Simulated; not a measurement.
**Ca2TaO4: a bulk modulus from differences**

The structure comes from a proposed guess, relaxed at this level; another structure or a mixture of phases may lie lower.

Computed with DFT PBE, scalar-relativistic, plane waves, PAW. Plane waves to 420 eV, a 6×4×10 mesh through Γ for the 14-atom cell and 0.10 eV Gaussian smearing; no spin polarisation.

```cif
data_structure
_symmetry_space_group_name_H-M 'Pbam'
_symmetry_Int_Tables_number 55
_cell_length_a 5.7836
_cell_length_b 9.8125
_cell_length_c 3.1998
_cell_angle_alpha 90.000
_cell_angle_beta 90.000
_cell_angle_gamma 90.000
_cell_volume 181.59
loop_
_atom_site_label
_atom_site_type_symbol
_atom_site_symmetry_multiplicity
_atom_site_Wyckoff_symbol
_atom_site_fract_x
_atom_site_fract_y
_atom_site_fract_z
_atom_site_occupancy
Ca1 Ca 4 h 0.92655 0.67664 0.50000 1
Ta1 Ta 2 a 0.50000 0.50000 0.00000 1
O1 O 4 g 0.37471 0.31016 0.00000 1
O2 O 4 h 0.26556 0.54749 0.50000 1
```

The cell was set to several volumes, with shape and atoms relaxed at each where symmetry leaves them free. Pressure is positive in compression, and energies count from the lowest row. No row has a gap on its mesh.

| row | V (Å³/atom) | P (GPa) | ΔE (meV/atom) |
| --- | --- | --- | --- |
| 1 | 11.414 | 20.95 | 90.2 |
| 2 | 11.804 | ? | ? |
| 3 | 12.193 | 8.74 | 19.9 |
| 4 | 12.582 | 4.01 | 4.6 |
| 5 | 12.971 | 0.01 | 0.0 |
| 6 | 13.360 | -3.44 | 4.3 |
| 7 | 13.749 | -6.32 | 16.2 |
| 8 | 14.268 | -9.39 | 41.7 |

**Question.** Find B = −V·ΔP/ΔV from rows 4 and 6 and from rows 1 and 3, and from the two its slope B′ and its value B0 at zero pressure.

**Answer.** Rows 4 and 6 give −(12.582 + 13.360)/2 × (-3.44 − (4.01))/(13.360 − 12.582) = 124.2 GPa at a mean pressure of 0.28 GPa. Rows 1 and 3 give −(11.414 + 12.193)/2 × (8.74 − (20.95))/(12.193 − 11.414) = 185.0 GPa at a mean pressure of 14.84 GPa. So B′ = (185.0 − 124.2)/(14.84 − (0.28)) = 4.18 and B0 = 124.2 − 4.18 × (0.28) = 123.0 GPa. A third-order Birch–Murnaghan fit to all the energies gives B0 = 122.4 GPa and B′ = 4.6.

**Question.** Estimate the pressure and energy of row 2.

**Answer.** From row 5, V0 = 12.971 × (1 + (0.01)/123.0) = 12.972 Å³/atom. Murnaghan's form P = (B0/B′)·[(V0/V)^B′ − 1] gives (123.0/4.18) × [(12.972/11.804)^4.18 − 1] = 14.23 GPa; the computed pressure is 14.33 GPa, so the estimate is off by -0.10 GPa. The work of compression from row 3, with the mean of the two pressures, gives ΔE = 19.9 + (14.23 + 8.74)/2 × (12.193 − 11.804)/160.2 × 1000 = 47.8 meV/atom (1 eV/Å³ = 160.2 GPa); the computed value is 47.6 meV/atom.

Spin–orbit coupling, which can matter for Ta, is left out. The cell is a metal run without spin; a magnetic state may lie lower. All volumes keep the k mesh of the relaxed cell. A later test with randomly moved atoms came back to the same energy, though modes that don't fit the test's cell weren't probed.

Wall time of the runs with 14 atoms in the input, where recorded: PBE cell relaxation (2 runs), 1.7 to 12 min each; PBE fixed-volume relaxation (7 runs), 5.1 to 9 min each. They ran on one thread of Intel Xeon at 2.7 GHz. Launch command: `dft run input.yaml --threads 1 --pin off --max-ram 2560MiB --backend cpu --events-out ev --progress --plain --runs-dir out`. This isn't a like-for-like benchmark. The hosts were shared, and the program was a development build.
